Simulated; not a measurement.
All numbers below come from an electronic-structure code, DFT PBE, scalar-relativistic, plane waves, PAW. Settings: cutoff 420 eV, Γ-centred meshes spaced at most about 0.3 Å⁻¹, and about 0.25 Å⁻¹ or finer for metals (2π included), Gaussian smearing. Spin is collinear in cells that carry moments; the others ran without spin or lost their moments.

These are static total energies at zero pressure.

Compare these two cells of HfVSe4, each relaxed at this level.

A. (no moments)

```
Hf V Se
1.0
     3.52113    0.00000    0.00000
    -1.76057    3.04939    0.00000
     0.00000    0.00000   13.76860
Hf V Se
1 1 4
Direct
  0.00000 0.00000 0.00000
  0.00000 0.00000 0.50000
  0.66667 0.33333 0.12518
  0.33333 0.66667 0.38831
  0.33333 0.66667 0.61169
  0.66667 0.33333 0.87482
```

B. (parallel moments up to 1.2 μB)

```
Hf V Se
1.0
     6.23775    0.00000    0.00000
     0.00000    3.58187    0.00000
    -0.02927    0.00000    6.78364
Hf V Se
1 1 4
Direct
  0.00000 0.00000 0.00000
  0.50000 0.50000 0.00000
  0.65245 0.00000 0.22648
  0.34755 0.00000 0.77352
  0.82074 0.50000 0.76260
  0.17926 0.50000 0.23740
```

Task: Which form is favoured at zero pressure, and by what margin per atom?

Result: B is lower, by 98 meV/atom. A has space group P-6m2 (No. 187), 24.6 Å³/atom and no gap on its mesh; B has Hf and V ordered on cadmium iodide sites, space group P2/m (No. 10), 25.3 Å³/atom and no gap. Their magnetic states differ too, which can make part of the margin. In A, Hf has 6 Se at 2.67 Å; around V lie 6 Se at 2.55 Å; Se on its first site is surrounded by 3 Hf at 2.67 Å; 1 more site not described. In B, Hf is surrounded by 6 Se at 2.65–2.66 Å, 2 Hf at 3.58 Å and 4 V at 3.60 Å; V has 6 Se at 2.54–2.57 Å, 2 V at 3.58 Å and 4 Hf at 3.60 Å; Se on its first site is surrounded by 2 V at 2.54 Å and 1 Hf at 2.66 Å; 1 more site not described. Both come from invented guesses.

Weakly bound directions are ill-defined at this level, which has no dispersion term (P-6m2, P2/m), and this can change margins and order among such cells. These runs have no spin–orbit coupling, which can matter for Hf. In P-6m2 an odd number of electrons in the primitive cell allows no gap without spin; a larger cell or a magnetic state could open one. No Hubbard U is applied to the 3d shell of V. Another magnetic order may lie lower. Cells relaxed within their symmetry can be saddle points.
